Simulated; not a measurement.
This run works on a generated trial structure, not on a known crystal.

Input and command of a plane-wave DFT calculation:

```yaml
crystal:
  lattice:
    - [3.5706955517, 0.0577984535, -0.0370614982]
    - [1.7301034689, -1.7095301397, 2.4168826924]
    - [1.7249951759, -5.2401146578, -2.4917341321]
  atoms:
    - { symbol: P, position: [0.8829541036, 0.3440602896, 0.8990757334] }
    - { symbol: P, position: [0.3747558215, 0.8363146644, 0.3917686252] }
    - { symbol: P, position: [0.6184161237, 0.1560572913, 0.6008448276] }
    - { symbol: P, position: [0.1238739513, 0.6635677547, 0.1083108138] }
basis:
  ecutwfc: 420
kpoints:
  mp_grid: { grid: [8, 8, 8] }
hamiltonian:
  xc: pbe
scf:
  occupations: { method: gaussian, width: 0.2 }
  lower_state_search: "off"
output:
  forces: true
  stress: true
  eigenvalues: true
relax:
  adjacent_minimum: "off"
  f_tol: 0.025
  max_steps: 60
  cell: { stress_tol: 0.25 }
```

```bash
dft run input.yaml --threads 1 --pin off --max-ram 2560MiB --backend cpu --events-out ev --progress --plain --runs-dir out
```

Processor: Arm Neoverse V1, 1 thread, on a host shared with other jobs.

Task: Estimate time, memory and problem size.

Result: About 3.5 min, peak memory 0.53 GiB. It solves 14 bands at 260 k points (after reduction by symmetry) with about 1259 plane waves (on the last cell), in 35 SCF iterations over 7 ionic steps.
